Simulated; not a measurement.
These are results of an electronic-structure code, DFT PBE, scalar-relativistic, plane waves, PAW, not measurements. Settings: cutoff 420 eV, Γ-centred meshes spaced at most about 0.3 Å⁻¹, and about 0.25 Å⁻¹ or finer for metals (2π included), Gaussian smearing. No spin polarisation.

All energies are static (0 K, no zero-point motion).

Compare these two cells of MgCdS4, each relaxed at this level.

A.

```cif
data_structure
_symmetry_space_group_name_H-M 'P-6m2'
_symmetry_Int_Tables_number 187
_cell_length_a 6.8330
_cell_length_b 6.8330
_cell_length_c 3.1877
_cell_angle_alpha 90.000
_cell_angle_beta 90.000
_cell_angle_gamma 120.000
_cell_volume 128.90
loop_
_atom_site_label
_atom_site_type_symbol
_atom_site_symmetry_multiplicity
_atom_site_Wyckoff_symbol
_atom_site_fract_x
_atom_site_fract_y
_atom_site_fract_z
_atom_site_occupancy
Mg1 Mg 1 a 0.00000 0.00000 0.00000 1
Cd1 Cd 1 e 0.66667 0.33333 0.00000 1
S1 S 1 c 0.33333 0.66667 0.00000 1
S2 S 3 k 0.65570 0.82785 0.50000 1
```

B.

```cif
data_structure
_symmetry_space_group_name_H-M 'P4/mmm'
_symmetry_Int_Tables_number 123
_cell_length_a 6.0176
_cell_length_b 6.0176
_cell_length_c 3.8376
_cell_angle_alpha 90.000
_cell_angle_beta 90.000
_cell_angle_gamma 90.000
_cell_volume 138.97
loop_
_atom_site_label
_atom_site_type_symbol
_atom_site_symmetry_multiplicity
_atom_site_Wyckoff_symbol
_atom_site_fract_x
_atom_site_fract_y
_atom_site_fract_z
_atom_site_occupancy
Mg1 Mg 1 b 0.00000 0.00000 0.50000 1
Cd1 Cd 1 d 0.50000 0.50000 0.50000 1
S1 S 4 l 0.67353 0.00000 0.00000 1
```

Problem. Which form is favoured at zero pressure, and by what margin per atom?

Solution. B is lower, by 143 meV/atom. A has space group P-6m2 (No. 187), 21.5 Å³/atom and no gap on its mesh; B has space group P4/mmm (No. 123), 23.2 Å³/atom and no gap. Counting S atoms around Cd and Mg (those within 1.25 times the shortest such distance or 1.15 times the sum of covalent radii, 1.27 where that leaves under three; the shortest distance is added where it exceeds 1.18 times the sum of covalent radii), A has Mg 6, Cd 15 from 3.8 Å and B has Mg 8, Cd 16 from 3.7 Å. B holds S–S pairs (shortest 2.09 Å); in A the shortest S–S distance is 2.49 Å, near bonding range too. The lower one is the more open, so pressure narrows the difference. Even the lower one lies +0.03 eV/atom against the reference forms of the elements (uncorrected), so neither is stable at this level. In A, Mg has 6 S at 2.59 Å and 2 Mg at 3.19 Å; around Cd lie 2 Cd at 3.19 Å; S on a site of symmetry -6m2 has 6 S at 2.49 Å; 1 more site not described. In B, Mg is surrounded by 8 S at 2.75 Å, 2 Mg at 3.84 Å and 4 Cd at 4.26 Å; Cd has 16 S at 3.72 Å, 2 Cd at 3.84 Å and 4 Mg at 4.26 Å; S has 1 S at 2.09 Å, 2 Mg at 2.75 Å, 2 S at 2.78 Å and 4 Cd at 3.72 Å. Both come from invented guesses. The lowest form computed isn't among them: it has space group P4/mmm (No. 123), 20.3 Å³/atom and lies 201 meV/atom below the best shown.

Cells relaxed within their symmetry can be saddle points. Some structure types and database cells were kept out of the candidates from the start, so a known form may be missing.
